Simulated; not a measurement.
Method: DFT PBE, scalar-relativistic, plane waves, PAW. All cells share a 420 eV cutoff and Γ-centred k meshes spaced at most about 0.3 Å⁻¹ (2π included). No spin polarisation.

All energies are static (0 K, no zero-point motion).

Compare these two cells of Al2GaSb3, each relaxed at this level.

A.

```xyz
12
Lattice="4.3857 0.0000 0.0000 -2.1929 3.7981 0.0000 0.0000 0.0000 21.6721" Properties=species:S:1:pos:R:3 pbc="T T T"
Al    0.0000    0.0000    3.6162
Al    0.0000    0.0000   18.0553
Al    2.1929    1.2660    0.0010
Al    2.1929    1.2660    7.2301
Ga    0.0000    0.0000   10.8475
Ga    2.1929    1.2660   14.4500
Sb    0.0000    0.0000    6.3203
Sb    0.0000    0.0000   13.5453
Sb    0.0000    0.0000   20.7614
Sb    2.1929    1.2660    2.7051
Sb    2.1929    1.2660    9.9366
Sb    2.1929    1.2660   17.1500
```

B.

```xyz
12
Lattice="4.3861 0.0000 0.0000 -2.1930 3.7984 0.0000 0.0000 0.0000 21.6733" Properties=species:S:1:pos:R:3 pbc="T T T"
Al    2.1930    1.2661    3.6096
Al    2.1930    1.2661   18.0629
Al    0.0000    2.5323    7.2263
Al    0.0000    2.5323   14.4462
Ga    2.1930    1.2661   10.8444
Ga    0.0000    2.5323    0.0078
Sb    2.1930    1.2661    6.3163
Sb    2.1930    1.2661   13.5420
Sb    2.1930    1.2661   20.7699
Sb    0.0000    2.5323    2.7054
Sb    0.0000    2.5323    9.9333
Sb    0.0000    2.5323   17.1529
```

Question: Which placement of the atoms is lower in energy, and by how much?

Answer: They are level within the accuracy (under 1 meV/atom apart). The two share one framework of sites and differ in which element sits where. A has Al and Ga ordered on wurtzite sites, space group P3m1 (No. 156), 30.1 Å³/atom and a gap of 0.40 eV on its mesh; B has Al and Ga ordered on wurtzite sites, space group P6_3mc (No. 186), 30.1 Å³/atom and a gap of 0.32 eV. Counting Sb atoms around Al and Ga (those within 1.25 times the shortest such distance or 1.15 times the sum of covalent radii, 1.27 where that leaves under three), A and B both have Al 4, Ga 4. Both come from invented guesses. The lowest form computed isn't among them: it has Al and Ga ordered on zinc blende sites, space group P3m1 (No. 156), 30.1 Å³/atom and lies 8 meV/atom below the best shown.

Spin–orbit coupling, which can matter for Sb, is left out. Kohn–Sham gaps at this level usually fall short of measured ones. The missing spin–orbit coupling can work the other way here. Cells relaxed within their symmetry can be saddle points.
